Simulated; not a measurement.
Theory: DFT PBE, scalar-relativistic, plane waves, PAW. Settings: cutoff 420 eV, Γ-centred meshes spaced at most about 0.3 Å⁻¹, and about 0.25 Å⁻¹ or finer for metals (2π included), Gaussian smearing. No spin polarisation in the final relaxations.

These are static total energies at zero pressure.

Two forms of TiGe were relaxed alike.

A. Space group C2/m (No. 12), monoclinic, a = 4.624 Å, b = 3.725 Å, c = 3.776 Å, β = 95.8°. Around Ti lie 4 Ge at 2.65 Å, 2 Ge at 2.83 Å, 4 Ti at 2.97 Å and 2 Ge at 3.13 Å; Ge has 4 Ti at 2.65 Å, 2 Ti at 2.83 Å, 4 Ge at 2.97 Å and 2 Ti at 3.13 Å.

B. Space group Fm-3m (No. 225), cubic, a = 5.193 Å. Around Ti lie 6 Ge at 2.60 Å; Ge has 6 Ti at 2.60 Å.

Question: Which form is favoured at zero pressure, and by what margin per atom?

Answer: They are level within the accuracy (5 meV/atom apart, with B the lower in these runs). A has space group C2/m (No. 12), 16.2 Å³/atom and no gap on its mesh; B has the rock salt type, space group Fm-3m (No. 225), 17.5 Å³/atom and no gap. Counting Ge atoms around Ti (those within 1.25 times the shortest such distance or 1.15 times the sum of covalent radii; a plus sign parts nearer from farther groups), A has Ti 6+2 and B has Ti 6. Both come from invented guesses.

The k mesh leaves some 4 meV/atom of noise in the energy of each metallic cell. Cells relaxed within their symmetry can be saddle points.

Run times: of two of the runs behind this (PBE cell relaxation; inputs of 2 atoms), the shorter needed 12 s of wall time and the longer 1.8 min, on one thread of Intel Xeon 6975P-C (Granite Rapids). Launch command: `dft run input.yaml --threads 1 --pin off --max-ram 2560MiB --backend cpu --events-out ev --progress --plain --runs-dir out`. The hosts were shared, so the times are rough. The program was a development build.
